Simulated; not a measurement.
# Guessed and relaxed cells of Mg4FeO3

The guess for Mg4FeO3 was proposed by analogy with related compounds (P4mm, No. 99). Its size is a guess.

start.cif

```cif
data_structure
_symmetry_space_group_name_H-M 'P4mm'
_symmetry_Int_Tables_number 99
_cell_length_a 2.9800
_cell_length_b 2.9800
_cell_length_c 11.4000
_cell_angle_alpha 90.000
_cell_angle_beta 90.000
_cell_angle_gamma 90.000
_cell_volume 101.24
loop_
_atom_site_label
_atom_site_type_symbol
_atom_site_symmetry_multiplicity
_atom_site_Wyckoff_symbol
_atom_site_fract_x
_atom_site_fract_y
_atom_site_fract_z
_atom_site_occupancy
Mg1 Mg 1 a 0.00000 0.00000 0.81500 1
Mg2 Mg 1 b 0.50000 0.50000 0.00000 1
Mg3 Mg 1 a 0.00000 0.00000 0.18500 1
Mg4 Mg 1 a 0.00000 0.00000 0.56000 1
Fe1 Fe 1 b 0.50000 0.50000 0.36000 1
O1 O 1 b 0.50000 0.50000 0.81500 1
O2 O 1 a 0.00000 0.00000 0.00000 1
O3 O 1 b 0.50000 0.50000 0.18500 1
```

Computed with an electronic-structure code, DFT PBE, scalar-relativistic, plane waves, PAW. Cutoff 420 eV, Gaussian smearing, Γ-centred meshes. Cell and atoms relax first on a coarse mesh, the cell is then made exact in the group found at 0.06 to 0.08 Å, and last on a converged mesh; the steps can't lower the symmetry of their start. Collinear spin, starting moments Fe 4.0 μB.

end.cif

```cif
data_structure
_symmetry_space_group_name_H-M 'P4mm'
_symmetry_Int_Tables_number 99
_cell_length_a 2.9319
_cell_length_b 2.9319
_cell_length_c 12.3359
_cell_angle_alpha 90.000
_cell_angle_beta 90.000
_cell_angle_gamma 90.000
_cell_volume 106.04
loop_
_atom_site_label
_atom_site_type_symbol
_atom_site_symmetry_multiplicity
_atom_site_Wyckoff_symbol
_atom_site_fract_x
_atom_site_fract_y
_atom_site_fract_z
_atom_site_occupancy
Mg1 Mg 1 a 0.00000 0.00000 0.83154 1
Mg2 Mg 1 b 0.50000 0.50000 0.00682 1
Mg3 Mg 1 a 0.00000 0.00000 0.18644 1
Mg4 Mg 1 a 0.00000 0.00000 0.50227 1
Fe1 Fe 1 b 0.50000 0.50000 0.35713 1
O1 O 1 b 0.50000 0.50000 0.83535 1
O2 O 1 a 0.00000 0.00000 0.01322 1
O3 O 1 b 0.50000 0.50000 0.18723 1
```

The symmetry stays P4mm (No. 99). The volume per atom grows by 4.7 %, from 12.7 to 13.3 Å³. The shortest distance goes from 2.00 Å (Fe–O) to 2.07 Å (Mg–O).

- Volume per atom: 13.3 Å³
- Density: 3.1 g/cm³
- Formation energy: −1.74 eV/atom
- Gap on the 10×10×4 mesh of the 8-atom cell: 0 eV (a metal)
- Net moment per atom: 0.34 μB
- Moment by site: Fe 2.6 μB

Energies over the elements count from the elements' standard structures at the same level (O₂ as a molecule), with no fitted energy shifts.

The last run used collinear spin and Gaussian smearing of 0.10 eV. No dispersion correction is applied, so the spacing and binding between layers, chains or molecules are poorly described. No Hubbard U is applied to the 3d shell of Fe. The magnetic state reached may not be the lowest. Symmetry constrained the relaxation, so the result can be a saddle point. Another cell of the same search, in P4/nmm, lies 92 meV/atom lower, so this cell isn't the stable form at this level. Site moments count only spheres around the atoms; the net moment includes the space between them.

Time and hardware: 3 of the runs behind this (PBE cell relaxation; inputs of 8 to 16 atoms) needed 1.8 to 13 min of wall time each, on one thread of Intel Xeon Platinum 8259CL (Skylake/Cascade Lake). Launch command: `dft run input.yaml --threads 1 --pin off --max-ram 2560MiB --backend cpu --events-out ev --progress --plain --runs-dir out`. The hosts were shared, and the program was a development build.
